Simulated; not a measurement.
## BaZrB2O6: settings compared

Run with:

```bash
dft run input.yaml --threads 1 --pin off --max-ram 2560MiB --backend cpu --events-out ev --progress --plain --runs-dir out
```

Input:

```yaml
crystal:
  lattice:
    - [2.518457, 4.362096, 0.0]
    - [-2.518457, 4.362096, 0.0]
    - [-2.518457, 1.454029, 5.479326]
  atoms:
    - { symbol: Ba, position: [0.0, 0.0, 0.0] }
    - { symbol: Zr, position: [0.5, 0.0, 0.5] }
    - { symbol: B, position: [0.7658, 0.4684, 0.2974] }
    - { symbol: B, position: [0.2342, 0.5316, 0.7026] }
    - { symbol: O, position: [0.0767, 0.2869, 0.2905] }
    - { symbol: O, position: [0.6364, 0.7862, 0.2905] }
    - { symbol: O, position: [0.5774, 0.3459, 0.2905] }
    - { symbol: O, position: [0.9233, 0.7131, 0.7095] }
    - { symbol: O, position: [0.3636, 0.2138, 0.7095] }
    - { symbol: O, position: [0.4226, 0.6541, 0.7095] }
  symmetry: { tolerance: 0.0003 }
kpoints:
  mp_grid: { grid: [5, 5, 5], shift: [0, 0, 0] }
magnetization:
  spin_polarized: false
scf:
  occupations: { method: fermi_dirac }
hamiltonian:
  pseudopotentials: { kind: paw }
  xc: pbe
basis:
  ecutwfc: 420
output:
  forces: true
  stress: true
  eigenvalues: true
  write_density: true
  write_potential: true
  elf: true
  volumetric_format: npy
```

Origin of the cell: a known structure type with other elements, at an estimated volume, so it need not be a known compound.

The smearing width isn't typed, so it takes its default of 0.1 eV.

Output of this run (shortened):

```
Warning: crystal.lattice misses the space group found at crystal.symmetry.tolerance 3.0e-4 in a digit that the deck types, which is why this is a warning: making the lattice exact moves one o […]
Pseudopotentials: kind: paw
Pseudopotential: Ba, paw, valence charge 10, recommended cutoff 420 eV (normal), Ba.paw
Pseudopotential: Zr, paw, valence charge 12, recommended cutoff 420 eV (normal), Zr.paw
Pseudopotential: B, paw, valence charge 3, recommended cutoff 420 eV (normal), B.paw
Pseudopotential: O, paw, valence charge 6, recommended cutoff 420 eV (normal), O.paw
Functional definition: PBE
  exchange = pbe_x(kappa = kappa, mu = beta*pi^2/3)
  correlation = pbe_c(beta = beta)
Crystal: 10 atoms, lattice volume = 120.389 Å³
Basis set: ecut = 420 eV, 2377 PW (Γ), exchange–correlation on 72×72×90 points (8 copies of the dense FFT grid, shifted against one another)
Bands: 42, of which v1, the nominal top of the filled ones, is band 32 counted from 1 (31 counted from 0)
[… 11 lines left out …]
Initial density: superposition of atomic densities (neutral atoms: chi_scale 0, normalization atom), corrected by the library's trained network
Functional: x = pbe(κ = 0.804, μ = 0.219515), c = pbe(β = 0.066725)
SCF iter   1: F=—  HF=-13862.368736 eV  Δρ=2.20e-3  dr2=3.53e-3
SCF iter   2: F=—  HF=-13862.371334 eV  Δρ=1.22e-3  dr2=9.27e-4
SCF iter   3: F=—  HF=-13862.372061 eV  Δρ=5.40e-4  dr2=1.95e-4
SCF iter   4: F=—  HF=-13862.372229 eV  Δρ=1.65e-4  dr2=2.61e-5
SCF iter   5: F=—  HF=-13862.372267 eV  Δρ=4.69e-5  dr2=1.97e-6
SCF iter   6: F=-13862.372270 eV  HF=-13862.372270 eV  Δρ=6.17e-6  dr2=6.39e-8
SCF 1 converged in 6 iterations: F = -13862.372270 eV  dr2 = 6.39e-8
SCF converged after 6 iterations
Free energy (F): -13862.372270 eV
Harris-Foulkes:  -13862.372270 eV  (|F-HF|=3.83e-8)
Internal energy: -13862.372270 eV  (E = F + TS)
E sigma→0 (E₀):  -13862.372270 eV
Fermi energy:    9.935537 eV
--- Per-component energies (eV) ---
  E_band       = -201.364373
  E_kinetic    = 1688.332250
  E_local      = -3761.575090  (includes V_loc(G=0)·N_el)
  E_nonlocal   = 445.470713
  E_hartree    = 1373.136275
  E_xc         = -846.096891
  E_vxc        = -979.877956  (∫ρ·V_xc dr)
  E_paw        = -9289.467753  (= ΣΔE_a)
  E_vpaw       = -339.991581  (= ΣTr[D̂ρ^β])
  E_aug_tail   = 0.015283  (compensation charges beyond the density's cutoff)
  E_ewald      = -3472.187056
  E_smearing   = -0.000000  (= −TS)
  Σ components = -13862.372270   (vs F -13862.372270, Δ=0.00e0)
--- Forces (eV/Å), atoms counted from 1 ---
  atom   1  Ba     0.000000    -0.000000     0.000000
  atom   2  Zr    -0.000000     0.000000     0.000000
  atom   3  B      0.000000     0.000000    -0.586612
  atom   4  B     -0.000000    -0.000000     0.586612
  atom   5  O     -2.799555    -1.996947    -2.390614
  atom   6  O      3.129185    -1.426012    -2.390614
  atom   7  O     -0.329630     3.422960    -2.390613
  atom   8  O      2.799555     1.996947     2.390614
  atom   9  O     -3.129185     1.426012     2.390614
  atom  10  O      0.329630    -3.422960     2.390613
  max |Σ_I F_I| component: 8.88e-16 eV/Å
--- Stress (GPa, compression-positive) ---
       24.918250      -0.000027      -0.000000
        0.000027      24.918250       0.000000
        0.000000       0.000000      24.815274
  P = ⅓ Tr σ = 24.8839 GPa (248.839 kbar)
```

The same input was run again with these changes:

1. `scf.initial_density.chi_scale` default → 0.1; `scf.occupations.method` fermi_dirac → tetrahedron_uncorrected
2. `kpoints.mp_grid.grid` [5, 5, 5] → [8, 8, 8]; `hamiltonian.xc` pbe → rpbe
3. `basis.ecutwfc` 420 → "18.4 Ry"
4. `scf.occupations.method` fermi_dirac → tetrahedron_uncorrected

| run | end | SCF iterations | P (GPa) | max force component (eV/Å) | moment (μB) | ΔE(σ→0) (meV/atom) |
| --- | --- | --- | --- | --- | --- | --- |
| base | converged | 6 | 24.88 | 3.423 | – | 0 |
| 1 | converged | 8 | 24.88 | 3.423 | – | 0.00 |
| 2 | converged | 7 | 28.86 | 3.362 | – | – |
| 3 | converged | 7 | 26.92 | 2.766 | – | 1155.44 |
| 4 | converged | 6 | 24.88 | 3.423 | – | 0.00 |

Energies are compared only where functional, datasets, charge and starting cell are the same.

Not properties of the system: run 3 (too coarse or loose: `basis.ecutwfc` = "18.4 Ry").

Run 2: forces of this functional can be a tenth off on datasets made under PBE.
Run 3: the cutoff lies below the datasets' advice.

The base run took 11 s on 1 thread of Arm Neoverse V2, with other jobs on the host, peak memory 0.42 GiB, from the program's own first density.
